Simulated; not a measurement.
The cell is InGa3N4, ordered on the wurtzite lattice (Pm) with 8 atoms a cell; cell and atoms were relaxed with r2SCAN. The symmetry is Pm (No. 6, monoclinic); conventional cell a = 5.322 Å, b = 3.263 Å, c = 5.693 Å, β = 90.1°, 12.36 Å³ an atom. Around Ga lie 4 N at 1.96–1.99 Å; around Ga lie 4 N at 1.92–1.99 Å; around Ga lie 4 N at 1.90–1.98 Å; around In lie 4 N at 2.10–2.15 Å; around N lie 3 Ga at 1.96 Å and 1 In at 2.13 Å; around N lie 2 Ga at 1.90–1.92 Å and 2 In at 2.10 Å; around N lie 4 Ga at 1.98–1.99 Å; around N lie 3 Ga at 1.98 Å and 1 In at 2.15 Å.

```cif
data_structure
_symmetry_space_group_name_H-M 'Pm'
_symmetry_Int_Tables_number 6
_cell_length_a 5.3220
_cell_length_b 3.2632
_cell_length_c 5.6927
_cell_angle_alpha 90.000
_cell_angle_beta 90.118
_cell_angle_gamma 90.000
_cell_volume 98.86
loop_
_atom_site_label
_atom_site_type_symbol
_atom_site_symmetry_multiplicity
_atom_site_Wyckoff_symbol
_atom_site_fract_x
_atom_site_fract_y
_atom_site_fract_z
_atom_site_occupancy
Ga1 Ga 1 a 0.00087 0.00000 0.32739 1
Ga2 Ga 1 b 0.99848 0.50000 0.83983 1
Ga3 Ga 1 b 0.50352 0.50000 0.16628 1
In1 In 1 a 0.50013 0.00000 0.66454 1
N1 N 1 a 0.63271 0.00000 0.31251 1
N2 N 1 b 0.63794 0.50000 0.85671 1
N3 N 1 b 0.13104 0.50000 0.16785 1
N4 N 1 a 0.09532 0.00000 0.66489 1
```

The questions ask for values computed with a plane-wave code on this geometry. Non-magnetic throughout. Whether this structure exists isn't addressed.

Q: Is there a gap with PBE, and of what kind?

A: PBE gives a direct gap of 1.00 eV at Γ.

Q: How does the gap change from PBE to PBE+SOC (6×8×4)?

A: With PBE+SOC the gap is 1.01 eV and direct, at Γ. The gap differs by +0.01 eV from PBE's.

Q: How does the gap change from PBE to r2SCAN (6×8×4)?

A: The r2SCAN gap is direct at Γ: 1.36 eV. The gap differs by +0.36 eV from PBE's.

Q: How does the gap change from PBE to HSE06 (4×4×4)?

A: HSE06 gives a direct gap of 2.17 eV at Γ. The gap differs by +1.17 eV from PBE's.

Q: How does the gap change from PBE to PBE0 (4×4×4)?

A: PBE0 gives a direct gap of 2.86 eV at Γ. The gap differs by +1.86 eV from PBE's.

Q: What do these levels agree on?

A: r2SCAN covers 31 % of the step from PBE to HSE06, while HSE06 needs about 6 times r2SCAN's rough cost (on a coarser mesh). Spin-orbit coupling moves the least or the direct gap by up to 0.01 eV, so it can be left out where a tenth of an eV counts. Among these functionals the gap stays direct.

Only the levels marked +SOC include spin-orbit coupling.

The meshes of the hybrids are coarse, so their gaps aren't converged to the digits shown.

Cost: 7 timed runs behind this (inputs of 8 atoms) took 14 s to 2.2 min of wall time each (median 63 s), on 4 threads of Arm Neoverse V2. Among them: PBE band structure, 14 s; r2SCAN single point, 21 s; r2SCAN relaxation, 60 s; PBE relaxation, 63 s; PBE0 single point, 2.1 min; HSE06 single point, 2.2 min. Launch command: `dft run input.yaml --threads 4 --pin off --max-ram 6451MiB --backend cpu --events-out ev --progress --plain --runs-dir out`. This isn't a like-for-like benchmark. The hosts were shared, so the times are rough. The program was a development build.
